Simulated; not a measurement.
**Na started on a Li site and Na started on a Li site, 4.91 Å apart on the ideal sites in rocksalt LiF, 64 atoms, charge 0**

All numbers come from an electronic-structure code (PAW, plane waves, no spin–orbit coupling) at the single k point (¼, ¼, ¼) without its symmetry partners. The atoms were relaxed with PBEsol in a fixed cell; other functionals are single points on those atoms unless said otherwise. The valence top and gap of the host come from its small cell on a dense mesh, with the band extrema sought between the mesh points, lined up by the mean potential, PBEsol gap 9.05 eV, r²SCAN gap 10.20 eV.

Relaxed structure:

```
F Li Na
1.0
     8.01519    0.00000    0.00000
     0.00000    8.01519    0.00000
     0.00000    0.00000    8.01519
F Li Na
32 30 2
Direct
  0.24960 0.98576 0.00024
  0.24728 0.99767 0.50033
  0.24624 0.51528 0.00010
  0.23491 0.50344 0.50036
  0.75094 0.99695 0.00038
  0.75309 0.99923 0.50014
  0.75249 0.50287 0.00025
  0.76438 0.50067 0.50056
  0.98586 0.24922 0.00019
  0.99761 0.24718 0.50028
  0.99704 0.75107 0.00027
  0.99925 0.75308 0.50029
  0.51539 0.24668 0.00023
  0.50350 0.23497 0.50015
  0.50291 0.75241 0.00018
  0.50087 0.76451 0.50030
  0.00044 0.00028 0.24920
  0.00050 0.00046 0.75118
  0.00011 0.49989 0.24727
  0.00008 0.50000 0.75328
  0.49981 0.00020 0.24717
  0.50000 0.00026 0.75328
  0.49922 0.49918 0.23531
  0.49951 0.49933 0.76488
  0.25027 0.25052 0.26504
  0.25067 0.25068 0.73557
  0.25047 0.74997 0.25341
  0.25048 0.75009 0.74727
  0.75008 0.25027 0.25321
  0.75004 0.25021 0.74717
  0.74962 0.74945 0.25141
  0.74971 0.74983 0.74931
  0.99646 0.99662 0.00013
  0.99981 0.00002 0.50082
  0.99674 0.50432 0.00009
  0.99972 0.50068 0.49996
  0.50393 0.99679 0.00033
  0.50043 0.99973 0.50031
  0.50514 0.50391 0.00008
  0.24592 0.24613 0.50030
  0.24991 0.75048 0.99963
  0.24606 0.75372 0.50032
  0.75058 0.24986 0.00068
  0.75373 0.24613 0.50022
  0.75036 0.75070 0.99997
  0.75337 0.75389 0.49995
  0.24968 0.99633 0.25338
  0.24980 0.99667 0.74726
  0.24607 0.50459 0.24992
  0.24595 0.50389 0.75026
  0.75083 0.99990 0.25034
  0.75016 0.99964 0.75037
  0.75407 0.50066 0.24699
  0.75394 0.50041 0.75268
  0.99702 0.24979 0.25327
  0.99629 0.24974 0.74736
  0.99947 0.75105 0.25018
  0.99936 0.75052 0.75002
  0.50419 0.24608 0.25048
  0.50428 0.24634 0.75000
  0.50023 0.75394 0.24689
  0.50024 0.75367 0.75337
  0.49964 0.49984 0.49995
  0.25083 0.25059 0.00049
```

Chemical potentials μ are those of reference phases of the elements at zero temperature by the same functional (the usual solids, diamond for C, grey Sn, and the molecules H2, N2, O2, F2, Cl2, Br2 and S8).

| functional | E(defect) − E(host) − Σ nμ + q·E_VBM (eV) | monopole (eV) | alignment (eV) | formation energy at E_F = VBM (eV) | moment (μB) | wall time, shared host |
| --- | --- | --- | --- | --- | --- | --- |
| PBEsol | 2.05 | 0.00 | 0.00 | 2.05 | 0 (no spin) | 14 s on 7 threads of Neoverse-V2 (relaxation) |

Task: Estimate the formation energy and moment that r²SCAN gives on these atoms.

Result: 1.84 eV at E_F = VBM, moment 0 (no spin).

r²SCAN one-electron levels near the gap (the ten most localised at most), from the host's valence top:

| level (eV) | spin | filling | atoms sharing it | element of the atom with most weight |
| --- | --- | --- | --- | --- |
| -0.22 | both | 2.00 | 27.5 | spread |
| -0.21 | both | 2.00 | 32.6 | spread |
| -0.20 | both | 2.00 | 24.9 | spread |
| -0.15 | both | 2.00 | 30.1 | spread |
| -0.14 | both | 2.00 | 27.1 | spread |
| -0.14 | both | 2.00 | 31.2 | spread |
| -0.14 | both | 2.00 | 33.4 | spread |
| -0.05 | both | 2.00 | 30.5 | spread |
| -0.04 | both | 2.00 | 29.4 | spread |
| -0.04 | both | 2.00 | 30.4 | spread |

All elements are taken at their own reference at once; growth conditions shift these energies, within the limits that competing phases set.

One k point and a cell of this size can leave errors of several tenths of an eV in such numbers.
